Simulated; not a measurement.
# CH3 on a ZnO sheet in every 14 sites: bands and core levels, part 2 of 4

Wanted: the XPS lines and the band structure of CH3 on a ZnO sheet in every 14 sites.

DFT, PBE, plane-wave PAW, default files, scalar-relativistic.

So far, gap on the path (eV): step 2 (the plain sheet) 1.65.

## Step 3: Relaxation

System of this step: Zn7H3CO7. The cell holds 18 atoms: 3 H, 1 C, 7 Zn and 7 O. Cell: a = 8.705 Å, b = 8.705 Å, c = 16.249 Å, α = 90.0°, β = 90.0°, γ = 120.0°. It derives from ZnO. How the cell was made: modified sheet; group set above the sheet; group: CH3. Vacuum lies along c.

Levels and vacuum steps follow bond lengths, so the atoms are relaxed first. A dipole correction cancels the field between unlike faces.

input.yaml

```yaml
crystal:
  lattice:
    - [8.225, 2.8492235785, 0.0]
    - [-6.58, 5.6984471569, 0.0]
    - [0.0, 0.0, 16.2490753585]
  atoms:
    - { symbol: H, position: [0.949030401, 0.514327718, 0.569206257], spin: 0.3 }
    - { symbol: H, position: [0.770795607, 0.293695375, 0.567303711], spin: 0.3 }
    - { symbol: H, position: [0.994319142, 0.336288615, 0.566482628], spin: 0.3 }
    - { symbol: C, position: [0.902568779, 0.382765267, 0.545146072], spin: 0.3 }
    - { symbol: Zn, position: [0.902379648, 0.381923196, 0.449699247], spin: 0.3 }
    - { symbol: Zn, position: [0.474290128, 0.094122495, 0.433001656] }
    - { symbol: O, position: [0.095553325, 0.62197057, 0.43297197], spin: 0.3 }
    - { symbol: O, position: [0.948920871, 0.188638921, 0.432517973], spin: 0.3 }
    - { symbol: Zn, position: [0.763063178, 0.956013468, 0.432497753] }
    - { symbol: Zn, position: [0.335589832, 0.668528828, 0.43241174] }
    - { symbol: O, position: [0.665018129, 0.334212065, 0.432275493], spin: 0.3 }
    - { symbol: O, position: [0.521999885, 0.903085107, 0.432150622] }
    - { symbol: Zn, position: [0.187439496, 0.236127481, 0.432081197] }
    - { symbol: O, position: [0.807551106, 0.760132661, 0.431944732] }
    - { symbol: O, position: [0.238721204, 0.047140004, 0.431766345] }
    - { symbol: Zn, position: [0.046065263, 0.809016126, 0.431651986] }
    - { symbol: Zn, position: [0.621587457, 0.523257613, 0.431171945] }
    - { symbol: O, position: [0.382734238, 0.477483973, 0.430793743] }
magnetization:
  spin_polarized: true
kpoints:
  mp_grid: { grid: [3, 3, 1] }
scf:
  occupations: { method: fermi_dirac, width: 0.03 }
  n_extra_bands: 14
hamiltonian:
  xc: pbe
  pseudopotentials: { kind: paw }
output:
  forces: true
  write_potential: true
  volumetric_format: []
efield:
  axis: 3
  dipole_correction: true
relax:
  f_tol: 0.03
  max_steps: 45
```

Command:

```bash
dft run input.yaml --threads 4 --pin off --max-ram 14336MiB --backend cpu --events-out ev --progress --plain --runs-dir out
```

Numbers of over 12 decimals in the logs are rounded to 6 here.

Log:

```text
Warning: the band count 81 (scf.n_extra_bands) hosts the net moment |M| = 2.4000 μB (N_el = 133) but caps the reachable moment at 2·n_bands − N_el = 29.0000 μB, below the 86 bands that the automatic rule leaves for it — a moment growing past the seed, or the majority channel's smearing tail, pins there with fewer empty majority states than that count leaves; raise or omit scf.n_extra_bands unless the cap is intended
[...]
Crystal: 18 atoms, lattice volume = 1066.226 Å³
Basis set: ecut = 420 eV, 20833 PW (Γ), exchange–correlation on 120×120×240 points (8 copies of the dense FFT grid, shifted against one another)
Bands: 81, of which v1, the nominal top of the filled ones, is band 67 counted from 1 (66 counted from 0)
Symmetry: 1 space group operations
k-points: 5 of 9 (time reversal used)
[...]
Starting moments: Σ|m| = 2.4 μB on 8 of 18 sites
[...]
SCF iter   1: F=—  HF=-27517.151570 eV  |F-HF|=—  |Δ(HF+E_count)|=         —  Δρ=3.87e-2 (↑3.31e-2 ↓3.87e-2)  dr2=6.32e1  dr2_m=3.46e-1  M=0.994 μB ∫|m|=1.086 μB  β_m=0.30  ethr=3.10e-3  p=-0.000 e·Å  D=-3.44e-6 V/Å  ΔV_dip=0.00 eV  dr2_dipole=6.37e-3  V_vac-E_F(+/−)=7.79/7.79 eV  ⟨swp⟩=7.8  Hψ=3704  notcnv=0  defer=6
efield: sawtooth ramp at fractional position 0.9500 (placed from the atoms, in the widest stretch of the axis that holds none; the zero of the levels goes with the place), width 0.1000; the density the first Hamiltonian is built on has a dipole p = -0.000 e·Å; the dipole correction subtracts the counter field D = -3.44e-6 V/Å, which shifts the + side's vacuum level by +0.00 eV against the − side's; the planar-averaged density in the ramp window peaks in size at 3.5e-6 e/Å³
[...]
spin=Collinear: Resta preconditioning applied to the charge; magnetization (m = ρ↑ − ρ↓) channel mixes plain (no charge-response kernel on spin).
SCF iter   2: F=—  HF=-27501.420691 eV  |F-HF|=—  |Δ(HF+E_count)|=    1.57e1  Δρ=1.39e-2 (↑1.12e-2 ↓1.39e-2)  dr2=7.12e0  dr2_m=1.76e-1  M=0.997 μB ∫|m|=1.078 μB  β_m=0.30  ethr=3.10e-3  p=-0.042 e·Å  D=-7.20e-3 V/Å  ΔV_dip=0.12 eV  dr2_dipole=7.26e-4  V_vac-E_F(+/−)=6.54/6.42 eV  ⟨swp⟩=3.8  Hψ=1784  notcnv=0  defer=84  κ⁻¹=1.0e0(r=1)
[...]
SCF iter   7: F=—  HF=-27499.397434 eV  |F-HF|=—  |Δ(HF+E_count)|=   9.13e-3  Δρ=1.05e-3 (↑1.05e-3 ↓1.04e-3)  dr2=1.16e-3  dr2_m=1.03e-2  M=0.999 μB ∫|m|=1.054 μB  β_m=1.20  ethr=4.77e-6  p=0.053 e·Å  D=9.03e-3 V/Å  ΔV_dip=-0.15 eV  dr2_dipole=1.37e-6  V_vac-E_F(+/−)=4.52/4.67 eV  ⟨swp⟩=2.1  Hψ=1467  notcnv=0  defer=82
[...]
spin-set hold released at iteration 7 (site moments contracting): the magnetisation degrees of freedom join the quasi-Newton model from the next iteration; the mixer history was flushed
SCF iter   8: F=—  HF=-27499.405709 eV  |F-HF|=—  |Δ(HF+E_count)|=   8.27e-3  Δρ=2.29e-4 (↑2.29e-4 ↓2.25e-4)  dr2=9.03e-4  dr2_m=2.50e-4  M=0.999 μB ∫|m|=1.060 μB  β_m=0.31  ethr=8.72e-7  p=0.054 e·Å  D=9.14e-3 V/Å  ΔV_dip=-0.15 eV  dr2_dipole=1.04e-5  V_vac-E_F(+/−)=4.51/4.66 eV  ⟨swp⟩=3.0  Hψ=1950  notcnv=0  defer=82
density mixer auto → msr1: gapped (density of states about μ 0.20 of a free-electron gas's, 134 screened modes)
SCF iter   9: F=—  HF=-27499.406542 eV  |F-HF|=—  |Δ(HF+E_count)|=   8.33e-4  Δρ=1.72e-4 (↑1.72e-4 ↓1.52e-4)  dr2=3.71e-4  dr2_m=1.49e-4  M=1.000 μB ∫|m|=1.060 μB  β_m=0.63  ethr=6.79e-7  p=0.056 e·Å  D=9.48e-3 V/Å  ΔV_dip=-0.15 eV  dr2_dipole=2.28e-6  V_vac-E_F(+/−)=4.51/4.66 eV  ⟨swp⟩=2.0  Hψ=1203  notcnv=0  defer=82
[...]
SCF iter  13: F=-27499.407567 eV  HF=-27499.407567 eV  |F-HF|=6.95e-7  |Δ(HF+E_count)|=   8.25e-7  Δρ=5.01e-6 (↑5.01e-6 ↓4.94e-6)  dr2=7.53e-7  dr2_m=4.85e-8  M=1.000 μB ∫|m|=1.058 μB  ethr=2.31e-9  p=0.058 e·Å  D=9.89e-3 V/Å  ΔV_dip=-0.16 eV  dr2_dipole=3.36e-11  V_vac-E_F(+/−)=4.49/4.65 eV  ⟨swp⟩=7.6  Hψ=6157  notcnv=0
SCF 1 converged in 13 iterations: F = -27499.407567 eV  dr2 = 7.53e-7
[...]
relax step   1: F+E_penalty+E_count = -27499.40756670 eV  Δ(F+E_penalty+E_count) = +0.000e0 eV  max|allowed force component| = 1.440e1 eV/Å  Δτ_max = 0.0000 Å  (13 SCF iters, dr2 threshold 2.25e-5 eV, accepted)
[...]
Starting moments: Σ|m| = 2.4 μB on 8 of 18 sites; this step starts from the density that it was given
[...]
iter 1 solved again at ethr=6.85e-4 eV; its pass at ethr=3.10e-3 eV (dr2=9.10e-1 eV) is discarded
SCF iter   1: F=—  HF=-27501.345184 eV  |F-HF|=—  |Δ(HF+E_count)|=         —  Δρ=6.71e-3 (↑4.32e-3 ↓6.71e-3)  dr2=9.09e-1  dr2_m=4.90e-2  M=1.000 μB ∫|m|=1.081 μB  β_m=1.20  ethr=6.85e-4  p=0.058 e·Å  D=9.89e-3 V/Å  ΔV_dip=-0.16 eV  dr2_dipole=4.93e-3  V_vac-E_F(+/−)=4.63/4.79 eV  ⟨swp⟩=1.0  Hψ=3944  notcnv=0  defer=66
efield: sawtooth ramp at fractional position 0.9500 (handed on by an earlier solve), width 0.1000; the density the first Hamiltonian is built on has a dipole p = 0.058 e·Å; the dipole correction subtracts the counter field D = 9.89e-3 V/Å, which shifts the + side's vacuum level by -0.16 eV against the − side's; the planar-averaged density in the ramp window peaks in size at 2.7e-6 e/Å³
[...]
SCF iter   2: F=—  HF=-27501.240950 eV  |F-HF|=—  |Δ(HF+E_count)|=   1.04e-1  Δρ=3.31e-3 (↑3.31e-3 ↓3.29e-3)  dr2=2.91e-1  dr2_m=1.48e-3  M=1.000 μB ∫|m|=1.066 μB  β_m=1.20  ethr=6.84e-4  p=0.086 e·Å  D=1.46e-2 V/Å  ΔV_dip=-0.24 eV  dr2_dipole=1.92e-4  V_vac-E_F(+/−)=4.75/4.99 eV  ⟨swp⟩=2.4  Hψ=1414  notcnv=0  defer=66  κ⁻¹=1.0e0(r=1)
density mixer auto → broyden: gapped, with many states about μ (density of states about μ 0.27 of a free-electron gas's, 134 screened modes)
SCF iter   3: F=—  HF=-27501.172485 eV  |F-HF|=—  |Δ(HF+E_count)|=   6.85e-2  Δρ=1.44e-3 (↑1.44e-3 ↓1.44e-3)  dr2=4.13e-2  dr2_m=5.63e-4  M=1.000 μB ∫|m|=1.075 μB  β_m=1.20  ethr=2.19e-4  p=0.092 e·Å  D=1.56e-2 V/Å  ΔV_dip=-0.25 eV  dr2_dipole=1.75e-4  V_vac-E_F(+/−)=4.85/5.11 eV  ⟨swp⟩=2.4  Hψ=1514  notcnv=0  defer=70  κ⁻¹=1.1e-1(r=2)
[...]
SCF iter   7: F=-27501.168997 eV  HF=-27501.168981 eV  |F-HF|=1.62e-5  |Δ(HF+E_count)|=   6.51e-5  Δρ=2.48e-5 (↑2.48e-5 ↓2.21e-5)  dr2=2.06e-5  dr2_m=4.36e-7  M=1.000 μB ∫|m|=1.072 μB  ethr=7.52e-8  p=0.085 e·Å  D=1.45e-2 V/Å  ΔV_dip=-0.24 eV  dr2_dipole=4.87e-8  V_vac-E_F(+/−)=4.80/5.04 eV  ⟨swp⟩=10.1  Hψ=7224  notcnv=0
SCF 2 converged in 7 iterations: F = -27501.168997 eV  dr2 = 2.06e-5
[...]
relax step   5: F+E_penalty+E_count = -27502.21028757 eV  Δ(F+E_penalty+E_count) = +1.338e-1 eV  max|allowed force component| = 8.645e-1 eV/Å  Δτ_max = 0.1648 Å  (8 SCF iters, dr2 threshold 7.65e-6 eV, rejected (line search))
relax step   6: F+E_penalty+E_count = -27502.35881187 eV  Δ(F+E_penalty+E_count) = -1.475e-2 eV  max|allowed force component| = 4.283e-2 eV/Å  Δτ_max = 0.0757 Å  (10 SCF iters, accepted)
relax step   7: F+E_penalty+E_count = -27502.36048362 eV  Δ(F+E_penalty+E_count) = -1.672e-3 eV  max|allowed force component| = 1.186e-2 eV/Å  Δτ_max = 0.0716 Å  (9 SCF iters, accepted)
relax step   8: F+E_penalty+E_count = -27502.35557301 eV  Δ(F+E_penalty+E_count) = +4.911e-3 eV  max|allowed force component| = 3.573e-1 eV/Å  Δτ_max = 0.1468 Å  (10 SCF iters, rejected (line search))
relax step   9: F+E_penalty+E_count = -27502.36107475 eV  Δ(F+E_penalty+E_count) = -5.911e-4 eV  max|allowed force component| = 1.224e-2 eV/Å  Δτ_max = 0.0408 Å  (9 SCF iters, accepted)
relax step  10: F+E_penalty+E_count = -27502.36164250 eV  Δ(F+E_penalty+E_count) = -5.677e-4 eV  max|allowed force component| = 1.012e-1 eV/Å  Δτ_max = 0.0731 Å  (8 SCF iters, accepted)
relax step  11: F+E_penalty+E_count = -27502.36239438 eV  Δ(F+E_penalty+E_count) = -7.519e-4 eV  max|allowed force component| = 6.267e-2 eV/Å  Δτ_max = 0.0324 Å  (5 SCF iters, dr2 threshold 1.02e-5 eV, accepted)
relax step  12: F+E_penalty+E_count = -27502.36325995 eV  Δ(F+E_penalty+E_count) = -8.656e-4 eV  max|allowed force component| = 4.113e-2 eV/Å  Δτ_max = 0.0583 Å  (7 SCF iters, dr2 threshold 1.50e-6 eV, accepted)
relax step  13: F+E_penalty+E_count = -27502.36202128 eV  Δ(F+E_penalty+E_count) = +1.239e-3 eV  max|allowed force component| = 2.233e-1 eV/Å  Δτ_max = 0.1141 Å  (9 SCF iters, rejected (line search))
relax step  14: F+E_penalty+E_count = -27502.36385828 eV  Δ(F+E_penalty+E_count) = -5.983e-4 eV  max|allowed force component| = 4.452e-2 eV/Å  Δτ_max = 0.0556 Å  (8 SCF iters, accepted)
relax step  15: F+E_penalty+E_count = -27502.36393923 eV  Δ(F+E_penalty+E_count) = -8.094e-5 eV  max|allowed force component| = 1.042e-1 eV/Å  Δτ_max = 0.0639 Å  (8 SCF iters, accepted)
relax step  16: F+E_penalty+E_count = -27502.36448246 eV  Δ(F+E_penalty+E_count) = -5.432e-4 eV  max|allowed force component| = 1.418e-2 eV/Å  Δτ_max = 0.0081 Å  (5 SCF iters, dr2 threshold 1.09e-5 eV, accepted)
[...]
SCF iter   3: F=-27502.364483 eV  HF=-27502.364483 eV  |F-HF|=4.63e-8  |Δ(HF+E_count)|=   1.01e-7  Δρ=1.17e-6 (↑1.10e-6 ↓1.17e-6)  dr2=2.65e-8  dr2_m=8.22e-10  M=1.000 μB ∫|m|=1.095 μB  ethr=7.52e-11  p=0.129 e·Å  D=2.18e-2 V/Å  ΔV_dip=-0.35 eV  dr2_dipole=4.00e-13  V_vac-E_F(+/−)=4.64/5.00 eV  ⟨swp⟩=8.0  Hψ=5039  notcnv=0
SCF 17 converged in 3 iterations: F = -27502.364483 eV  dr2 = 2.65e-8
relax step  17: F+E_penalty+E_count = -27502.36448260 eV  Δ(F+E_penalty+E_count) = -1.302e-7 eV  max|allowed force component| = 1.447e-2 eV/Å  Δτ_max = 0.0000 Å  (3 SCF iters, accepted)
NSCF: frozen V_eff on 5 k-points
the band table was solved once a step of the walk had ended and its energy, with any forces and stress, was formed, with the checks that follow a solve (4652 applications of the Hamiltonian). They found nothing against the state; the energy, forces and stress were not computed again (output.eigenvalues in the input reference)
[...]
SCF converged after 3 iterations
Stability not checked: this state was not tested for a lower state beside it, because the mixer in use, unlike msr1, does not test its closes by its own steps (another_mixer; see scf.mixing.algorithm and scf.lower_state_search)
Magnetization: 1.0000 μB (67.0000 up, 66.0000 down)
Absolute magnetization: 1.0992 μB (∫|ρ↑−ρ↓|, with the PAW one-centre terms)
[...]
Per-site moments (μB) at R_I (Å): [(-0.00192789, 0.449659), (-0.00192477, 0.449659), (-0.00192536, 0.449660), (0.127896, 0.449659), (0.068932, 0.797324), (0.00297672, 0.782325), (0.067060, 0.782065), (0.066965, 0.782090), (0.00295301, 0.782090), (0.00295588, 0.782065), (0.067043, 0.782080), (0.00433665, 0.783822), (0.00297436, 0.782322), (0.00433272, 0.783834), (0.00617061, 0.784366), (0.00297565, 0.782330), (0.00295329, 0.782080), (0.00433406, 0.783823)]
Free energy (F): -27502.364483 eV
[...]
Internal energy: -27502.364479 eV  (E = F + TS)
E sigma→0 (E₀):  -27502.364481 eV
Entropy (-TS):   -0.000004 eV (-0.000 meV/atom)
Fermi energy:    -2.740035 eV
Dipole field:    D = 0.021824 V/Å  (p = 0.128593 e·Å, saw-weighted, corrected)
Work function:   Φ+ = 4.6405 eV   Φ− = 4.9952 eV
Levels:          The Fermi level and band energies are counted from a zero that moves with the ramp; work functions are not
[...]
--- Forces (eV/Å), atoms counted from 1 ---
  atom   1  H      0.01091957    -0.01003991    -0.00390563
  atom   2  H      0.00321183     0.01447250    -0.00389672
  atom   3  H     -0.01416134    -0.00450661    -0.00391239
  atom   4  C      0.00016994    -0.00006597     0.01145461
  atom   5  Zn    -0.00010577     0.00009586     0.00053257
  atom   6  Zn    -0.00071430     0.00031588     0.00039231
  atom   7  O     -0.00008190    -0.00062163    -0.00005683
  atom   8  O     -0.00035754    -0.00034961    -0.00008422
  atom   9  Zn     0.00038818     0.00045919    -0.00043488
  atom  10  Zn    -0.00008033     0.00069146    -0.00041643
  atom  11  O      0.00009361     0.00061101    -0.00000421
  atom  12  O      0.00042182    -0.00068529     0.00003567
  atom  13  Zn     0.00014534    -0.00075964     0.00038234
  atom  14  O     -0.00060299    -0.00043734     0.00010677
  atom  15  O     -0.00001673     0.00014679    -0.00016051
  atom  16  Zn     0.00077478     0.00040328     0.00030244
  atom  17  Zn    -0.00001828    -0.00026194    -0.00045850
  atom  18  O      0.00001247     0.00053204     0.00005114
  max |Σ_I F_I| component: 7.25e-5 eV/Å
--- Band table (eV; the first three rows and the last of 10) ---
  k-point 0 ↑: bands = [... 63 lower, -4.1656, -3.4161, -3.0999, -3.0998, -1.2362, 1.1822, 1.8060, 2.1239, ... 10 higher]
  k-point 1 ↑: bands = [... 63 lower, -3.9168, -3.8550, -3.3600, -3.3465, -0.5364, 0.7619, 1.4202, 1.6014, ... 10 higher]
  k-point 2 ↑: bands = [... 63 lower, -3.9168, -3.8549, -3.3599, -3.3465, -0.5365, 0.7619, 1.4202, 1.6015, ... 10 higher]
  k-point 4 ↓: bands = [... 63 lower, -3.8463, -3.8132, -3.3295, -2.3141, -0.4847, 0.7888, 1.4905, 1.6180, ... 10 higher]
--- Relaxed structure (17 steps of the walk, 14 accepted, 0 SCFs on fresh bases) ---
  F+E_penalty+E_count = -27502.36448260 eV   max|allowed force component| = 1.447e-2 eV/Å
  atoms:
    - { symbol: H, position: [0.890655, 0.496861, 0.596133] }
    - { symbol: H, position: [0.788603, 0.252350, 0.596179] }
    - { symbol: H, position: [1.033115, 0.394812, 0.596174] }
    - { symbol: C, position: [0.904124, 0.381330, 0.583034] }
    - { symbol: Zn, position: [0.904128, 0.381202, 0.446804] }
    - { symbol: Zn, position: [0.475781, 0.095634, 0.421485] }
    - { symbol: O, position: [0.094718, 0.619663, 0.425566] }
    - { symbol: O, position: [0.952009, 0.190613, 0.425597] }
    - { symbol: Zn, position: [0.761540, 0.953223, 0.422833] }
    - { symbol: Zn, position: [0.332098, 0.666571, 0.422820] }
    - { symbol: O, position: [0.665662, 0.333308, 0.425564] }
    - { symbol: O, position: [0.523102, 0.904816, 0.422790] }
    - { symbol: Zn, position: [0.189680, 0.238405, 0.421497] }
    - { symbol: O, position: [0.808779, 0.762221, 0.422790] }
    - { symbol: O, position: [0.237460, 0.047861, 0.418712] }
    - { symbol: Zn, position: [0.046918, 0.809540, 0.421487] }
    - { symbol: Zn, position: [0.618747, 0.523778, 0.422820] }
    - { symbol: O, position: [0.380508, 0.476543, 0.422789] }
```

Elapsed: 6.8 min, on 4 threads of Arm Neoverse V2, shared host; peak memory 2.3 GiB.

Relaxation path:

```
step  energy less that of the first step (eV)  largest force component (eV/Å)
   1                                   0.0000                         14.3966
   2                                  -1.7614                          7.2394
   3                                  -2.6239                          2.8158
   4                                  -2.9365                          0.3499
   5                                  -2.8027                          0.8645
   6                                  -2.9512                          0.0428
   7                                  -2.9529                          0.0119
   8                                  -2.9480                          0.3573
   9                                  -2.9535                          0.0122
  10                                  -2.9541                          0.1012
  11                                  -2.9548                          0.0627
  12                                  -2.9557                          0.0411
  13                                  -2.9545                          0.2233
  14                                  -2.9563                          0.0445
  15                                  -2.9564                          0.1042
  16                                  -2.9569                          0.0142
  17                                  -2.9569                          0.0145
```

Relaxation steps 5, 8, 13 were tried and not accepted.

The atoms that moved most (Å):

| atom | dx | dy | dz | length |
| --- | --- | --- | --- | --- |
| H3 | -0.066 | 0.444 | 0.482 | 0.659 |
| H2 | 0.419 | -0.185 | 0.469 | 0.655 |
| H1 | -0.365 | -0.266 | 0.438 | 0.629 |
| C4 | 0.022 | -0.004 | 0.616 | 0.616 |
| O15 | -0.015 | 0.001 | -0.212 | 0.213 |
| Zn6 | 0.002 | 0.013 | -0.187 | 0.188 |
| Zn13 | 0.003 | 0.019 | -0.172 | 0.173 |
| Zn16 | 0.004 | 0.005 | -0.165 | 0.165 |

This step gave:

* free energy: -27502.3645 eV
* Fermi energy: -2.740 eV
* gap by band count: 0.6304 eV
* magnetization: 1.0000 μB
* absolute magnetization: 1.099 μB
* symmetry operations: 1
* work function, upper face: 4.641 eV
* work function, lower face: 4.995 eV

The relaxation ends 164 meV an atom lower, with a largest force component of 0.014 eV/Å.

[end of part 2 of 4]

[Logs are printed without paths, hosts, clocks, repeated set-up lines and the standing remarks that a program may print on its own settings, such as how far it seeks lower states.]

[Hosts, paths, dates, database ids (printed as entryN), source tags and the programs' standing remarks are cut or masked in the printed files.]

[Maps of the electrostatic potential energy from the program leave out the sawtooth potential of an applied field or a dipole correction, so their vacuum need not be flat; work functions include it.]
